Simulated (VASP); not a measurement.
# Be2C in VASP: how settings move the r2SCAN single point

Aim: see what changed inputs do to the r2SCAN single point of Be2C in the antifluorite structure, under +2.0 % biaxial strain in x and y, free along z.

The runs shown are made with VASP 6.6.1. PAW datasets, plane waves. Spin-unpolarised throughout; all numbers are computed.

## (1) The structure to begin with

The cell comes from an earlier relaxation with r2SCAN in another program, then strained, with the atoms relaxed again.

The symmetry is I4/mmm (No. 139, tetragonal); conventional cell a = 3.116 Å, c = 4.320 Å, 6.99 Å³ an atom. Around C lie 8 Be at 1.90 Å; around Be lie 4 C at 1.90 Å and 2 Be at 2.16 Å.

Structure file:

```cif
data_structure
_symmetry_space_group_name_H-M 'P 1'
_symmetry_Int_Tables_number 1
_cell_length_a 3.0856
_cell_length_b 3.0856
_cell_length_c 3.1165
_cell_angle_alpha 59.668
_cell_angle_beta 59.668
_cell_angle_gamma 60.663
_cell_volume 20.98
loop_
_atom_site_label
_atom_site_type_symbol
_atom_site_fract_x
_atom_site_fract_y
_atom_site_fract_z
_atom_site_occupancy
C1 C 0.00000 0.00000 0.00000 1
Be1 Be 0.25000 0.25000 0.25000 1
Be2 Be 0.75000 0.75000 0.75000 1
```

## (2) The reference run

INCAR reads:

```
ENCUT = 520.000000
SIGMA = 0.010000
EDIFF = 1.00e-07
ALGO = Normal
METAGGA = R2SCAN
PREC = Accurate
IBRION = -1
ISIF = 2
ISMEAR = 0
NBANDS = 11
NELM = 120
NSW = 0
LASPH = .TRUE.
LCHARG = .FALSE.
LWAVE = .FALSE.
LREAL = .FALSE.
```

KPOINTS reads:

```
KPOINTS created by Atomic Simulation Environment
0
Gamma
10 10 10
0 0 0
```

POSCAR reads:

```
C  Be
 1.0000000000000000
     0.0000000000000000    2.2036953512999999    2.1598125988999999
     2.2036953512999999    0.0000000000000000    2.1598125988999999
     2.2036953512999999    2.2036953512999999    0.0000000000000000
 C   Be
   1   2
Cartesian
  0.0000000000000000  0.0000000000000000  0.0000000000000000
  1.1018476756499997  1.1018476756499997  1.0799062994499997
  3.3055430269499992  3.3055430269499992  3.2397188983499987
```

A file KPOINTS_OPT adds named points for the levels; it doesn't enter the self-consistent loop.

Potentials: the recommended PBE PAW datasets, 8 valence electrons.

The run is started by

```
$ mpirun -np 1 vasp_std
```

## (3) Altered input 1

INCAR: that of step 2 with these lines changed.

```diff
@@ -10,5 +10,3 @@
 NBANDS = 11
-NELM = 120
 NSW = 0
-LASPH = .TRUE.
 LCHARG = .FALSE.
@@ -16 +14,3 @@
 LREAL = .FALSE.
+LASPH = .FALSE.
+NELM = 52
```

KPOINTS is that of step 2.

POSCAR is that of step 2.

## (4) Altered input 2

INCAR: that of step 2 with these lines changed.

```diff
@@ -10,3 +10,2 @@
 NBANDS = 11
-NELM = 120
 NSW = 0
@@ -16 +15,3 @@
 LREAL = .FALSE.
+ISYM = 0
+NELM = 85
```

KPOINTS reads:

```
KPOINTS created by Atomic Simulation Environment
0
Gamma
4 4 4
0 0 0
```

POSCAR is that of step 2.

What does the calculation give? Wanted: for each run, changed; ending; energy change; pressure; electronic steps; usable.

As calculated:

| run | changed | ending | energy change (meV/atom) | pressure (GPa) | gap on the mesh (eV; negative: overlap) | electronic steps | time | usable |
| --- | --- | --- | --- | --- | --- | --- | --- | --- |
| ref. | – | converged | 0 | -6.6 | 1.21 | 13 | 39 s | yes |
| 1 | LASPH = .FALSE., NELM = 52 | converged | 0.0 | -6.6 | 1.21 | 13 | 36 s | yes |
| 2 | ISYM = 0, NELM = 85, mesh 4×4×4 | converged | 29.3 | -6.5 | 1.19 | 13 | 18 s | no |

**Reading.** Of 2 altered inputs, 1 ended normally on a faulty or unsound input, 1 gave usable results.

Run times: 3 timed runs behind this (inputs of 3 atoms) took 18 to 39 s of wall time each, on one MPI rank of Intel Xeon Platinum 8488C. Among them: r2SCAN single point, 39 s. The hosts were shared, so the times are rough.
